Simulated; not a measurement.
# ThAs (PtS type): other levels of theory at one geometry

One table from this session's results is given with a row withheld; the runs are named, their logs left out.

Method: DFT at several levels, plane waves, PAW.

2 further runs of the same task are left out: 1 that didn't finish, 1 set aside as unsound or not needed.

### The structure to begin with

Symmetry: P4_2/mmc, No. 131, tetragonal system. Conventional cell: a = 4.310 Å, b = 4.310 Å, c = 7.677 Å, α = 90.00°, β = 90.00°, γ = 90.00°. Around Th (site symmetry mmm) lie 4 As at 2.89 Å. As (site symmetry -4m2) is surrounded by 4 Th at 2.89 Å.

Coordinates:

```
Th As
1.0
     4.30957    0.00000    0.00000
     0.00000    4.30957    0.00000
     0.00000    0.00000    7.67682
Th As
2 2
Direct
  0.00000 0.50000 0.00000
  0.50000 0.00000 0.50000
  0.00000 0.00000 0.25000
  0.00000 0.00000 0.75000
```

An earlier run at PBE left this cell at 35.644 Å³/atom and 0.00 GPa (8×8×6 mesh), no gap.

Levels to run: PBE+SOC; r²SCAN; PBEsol; LDA; HSE06. Hardware: 2 threads of AMD EPYC 9R45 (Zen 5), shared host.

Set-up of the first run:

The input, input.yaml:

```yaml
crystal:
  lattice:
    - [4.3095718244, 0.0, 0.0]
    - [0.0, 4.3095718244, 0.0]
    - [0.0, 0.0, 7.6768169759]
  atoms:
    - { symbol: Th, position: [0.0, 0.5, 0.0] }
    - { symbol: Th, position: [0.5, 0.0, 0.5] }
    - { symbol: As, position: [0.0, 0.0, 0.25] }
    - { symbol: As, position: [0.0, 0.0, 0.75] }
basis:
  ecutwfc: 420
  ecutrho_ratio: 4
kpoints:
  mp_grid: { grid: [8, 8, 6] }
hamiltonian:
  xc: pbe
scf:
  occupations: { method: gaussian, width: 0.05 }
output:
  forces: true
  stress: true
  eigenvalues: true
  populations: true
  hubbard: { sites: [{ species: Th, l: f }] }
  dos: { projected: true, de: 0.02 }
  write_density: true
  write_potential: true
  elf: true
  volumetric_format: npy
magnetization:
  noncollinear: true
  spin_orbit: true
```

The run is started by

```bash
> dft run input.yaml --threads 2 --pin off --max-ram 3072MiB --backend cpu --events-out ev --progress --plain --runs-dir out
```

Among the steps run: PBE+SOC; r²SCAN; PBEsol; LDA; HSE06.

One table of the session follows, with a row left open; its other results are not shown here.

```
  level  pressure (GPa)
    PBE             0.0
    LDA            -3.4
 PBEsol            -2.3
PBE+SOC               ?
 r²SCAN             0.1
  HSE06            -0.1
```

Q: Estimate the row for PBE+SOC from the others.

As computed: pressure (GPa): -0.2. In the column «pressure (GPa)» it lies between PBEsol (-2.3) and HSE06 (-0.1).

The pressure runs from -3.4 GPa (LDA) to 0.1 GPa (r²SCAN); a negative pressure means that level wants a smaller cell, a positive one a larger cell. Total energies of different levels have different zeros and can't be compared.

Caveats from the session: Warnings in the runs' records: stress scf threshold loose, filled band counts differ across k points, stress exchange threshold loose.
